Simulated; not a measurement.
# SmBi in the CsCl-type structure

The computed numbers are results of PBE+U (U_eff = 6 eV on Sm 4f), scalar-relativistic (collinear spin) in a plane-wave PAW code at 420 eV, 8×8×8 k-mesh, Gaussian smearing of 0.05 eV; PAW files: the program's generated set soft_2.

```cif
data_structure
_symmetry_space_group_name_H-M 'Pm-3m'
_symmetry_Int_Tables_number 221
_cell_length_a 4.1165
_cell_length_b 4.1165
_cell_length_c 4.1165
_cell_angle_alpha 90.000
_cell_angle_beta 90.000
_cell_angle_gamma 90.000
_cell_volume 69.75
loop_
_atom_site_label
_atom_site_type_symbol
_atom_site_symmetry_multiplicity
_atom_site_Wyckoff_symbol
_atom_site_fract_x
_atom_site_fract_y
_atom_site_fract_z
_atom_site_occupancy
Sm1 Sm 1 a 0.00000 0.00000 0.00000 1
Bi1 Bi 1 b 0.50000 0.50000 0.50000 1
```

This is a trial structure; measured cells of the compound in the Crystallography Open Database are in space group Fm-3m (rock salt).

Magnetic state: ferromagnetic, site spin moments Sm 5.96 μB.

The pressure at this geometry is -0.1 GPa.

Which orbitals carry the states at the Fermi level, and how many states are there?

Within 0.1 eV of it: Bi 6p 67 %, Sm 5d 27 % (shares among the projected shells). The density of states at the Fermi level is about 2 states/eV per cell, averaged over 0.3 eV.

Density of states (tetrahedra, averaged over 0.5 eV; states/eV per cell of 2 atoms; energy in eV from the Fermi level; projections on Löwdin-orthogonalised atomic orbitals, summed over sites):

```tsv
E	total	Sm 4f up	Bi 6p	Sm 5d up	Sm 5d down	Sm 6s
-4.10	0.0	0.0	0.0	0.0	0.0	0.0
-3.60	0.3	0.0	0.2	0.0	0.0	0.1
-3.10	0.8	0.0	0.5	0.1	0.1	0.1
-2.60	2.5	0.3	1.5	0.3	0.2	0.2
-2.10	7.7	6.0	1.2	0.2	0.2	0.1
-1.60	6.6	5.3	0.9	0.1	0.1	0.1
-1.10	1.5	0.2	0.9	0.2	0.1	0.0
-0.60	1.3	0.1	0.8	0.2	0.1	0.0
-0.10	1.8	0.0	1.2	0.3	0.2	0.0
0.40	1.3	0.0	0.8	0.2	0.2	0.0
0.90	0.8	0.0	0.2	0.5	0.1	0.0
1.40	1.4	0.0	0.1	0.9	0.3	0.1
1.90	1.5	0.0	0.1	0.3	0.9	0.1
2.40	1.3	0.0	0.1	0.6	0.4	0.1
```

Open d and f shells can converge to several self-consistent states; this is the one that the run reached. These numbers lack spin–orbit coupling. The order of the orbitals lowers the symmetry, along an axis that is one of several equivalent ones. Site moments are of spin, integrated over atomic spheres. No antiparallel order was tried.

A lower state of the open shells can't be excluded, and forces and pressures are less sure for it.

Time and hardware: the run behind this (2 atoms in its input, 2 SCF iterations) took 4.8 min of wall time on 2 threads (processor not recorded). The program was a development build.
